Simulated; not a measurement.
All numbers below come from DFT PBE, scalar-relativistic, plane waves, PAW. Cutoff 420 eV, Γ-centred meshes of about 0.25 Å⁻¹ or finer for metals and 0.3 Å⁻¹ for insulators (2π included), Gaussian smearing. No spin polarisation.

Temperature and zero-point effects are left out.

Compare these two cells of Mg3ZrN2, each relaxed at this level.

A.

Space group R-3m:H (No. 166). a = 3.210 Å, b = 3.210 Å, c = 30.861 Å, α = 90.00°, β = 90.00°, γ = 120.00°
| atom | site | symmetry | x | y | z |
| --- | --- | --- | --- | --- | --- |
| Mg | 6c | 3m | 0.0000 | 0.0000 | 0.7484 |
| Mg | 3b | -3m | 0.6667 | 0.3333 | 0.8333 |
| Zr | 3a | -3m | 0.0000 | 0.0000 | 0.0000 |
| N | 6c | 3m | 0.6667 | 0.3333 | 0.9580 |

B.

Space group P-6m2 (No. 187). a = 3.183 Å, b = 3.183 Å, c = 10.496 Å, α = 90.00°, β = 90.00°, γ = 120.00°
```tsv
atom	site	symmetry	x	y	z
Mg	2h	3m.	0.3333	0.6667	0.7597
Mg	1b	-6m2	0.0000	0.0000	0.5000
Zr	1a	-6m2	0.0000	0.0000	0.0000
N	2i	3m.	0.6667	0.3333	0.8689
```

Question: Which is lower in energy, and by how much?

Answer: A is lower, by 68 meV/atom. A has space group R-3m (No. 166), 15.3 Å³/atom and no gap on its mesh; B has space group P-6m2 (No. 187), 15.3 Å³/atom and no gap. Counting N atoms around Mg and Zr (those within 1.25 times the shortest such distance or 1.15 times the sum of covalent radii; a plus sign parts nearer from farther groups; the shortest distance is added where it is long for a bond; a slash parts the counts of unlike sites), A has Mg 2 from 3.8 Å/3, Zr 6 and B has Mg 3/6+6 from 4.3 Å, Zr 6. In A, Mg on a site of symmetry 3m is surrounded by 3 N at 2.22 Å, 3 Zr at 3.13 Å and 9 Mg at 3.21 Å; Zr has 6 N at 2.26 Å, 6 Mg at 3.13 Å and 6 Zr at 3.21 Å; N is surrounded by 3 Mg at 2.22 Å and 3 Zr at 2.26 Å; 1 more site not described. In B, Mg on a site of symmetry 3m is surrounded by 3 N at 2.17 Å, 3 Zr at 3.12 Å and 9 Mg at 3.18–3.29 Å; Zr is surrounded by 6 N at 2.30 Å, 6 Mg at 3.12 Å and 6 Zr at 3.18 Å; around N lie 3 Mg at 2.17 Å and 3 Zr at 2.30 Å; 1 more site not described. Both come from trial cells of a structure search.

A magnetic state wasn't ruled out in cells without spin, among them P-6m2. Trial moments fell under 0.15 μB along the way in R-3m; another start might hold them. With atoms moved at random, B came back. A had no clear such test and can be a saddle point.

Wall times with 6 atoms in the input, where recorded: PBE single point (2 runs), 20 to 27 s each; PBE cell relaxation (2 runs), 2.3 to 3.8 min each. They ran on one thread of Intel Xeon Platinum 8259CL (Skylake/Cascade Lake). Launch command: `dft run input.yaml --threads 1 --pin off --max-ram 2560MiB --backend cpu --events-out ev --progress --plain --runs-dir out`. Each time covers all that its run computed. The hosts were shared with other jobs. The program was a development build.
